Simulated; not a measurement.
**Structure optimisation: nickel, diamond**

These are results of DFT, RPBE, plane waves (420 eV) with PAW, scalar-relativistic, not measurements. The PAW files were generated under PBE, with cores re-solved for the functional.

k-point mesh 11×11×11, Fermi-Dirac smearing 0.05 eV, starting moments 0.80 ×2 μB. Cell and atoms relax.

Starting structure:

```yaml
crystal:
  lattice:
    - [0.0, 2.4534603088, 2.4534603088]
    - [2.4534603088, 0.0, 2.4534603088]
    - [2.4534603088, 2.4534603088, 0.0]
  atoms:
    - { symbol: Ni, position: [0.125, 0.125, 0.125], spin: 0.8 }
    - { symbol: Ni, position: [0.875, 0.875, 0.875], spin: 0.8 }
hamiltonian:
  xc: rpbe
  pseudopotentials:
    kind: paw
    paw:
      Ni: "pseudopotentials/Ni.paw"
basis:
  ecutwfc: 420
  fft_grid_basis: typed
kpoints:
  mp_grid: { grid: [11, 11, 11], shift: [0, 0, 0] }
magnetization:
  spin_polarized: true
scf:
  occupations: { method: fermi_dirac, width: 0.05 }
relax:
  max_steps: 60
  f_tol: 0.01
  cell: {}
```

Task: What cell does the relaxation end in?

Result: Fd-3m (spin ignored) with a = 5.164 Å; 17.21 Å³ per atom against 14.77 at the start (16.6 %).

Task: How much energy does the relaxation gain?

Result: 116.9 meV per atom.

Task: Which magnetic state does it end in?

Result: ferromagnetic, net 0.82 μB per atom; moments 0.86 ×2 μB.

Timing: the RPBE relaxation behind this (2 atoms in its input) took 20 s (wall time) on 2 threads (processor not recorded). The program was a development build.
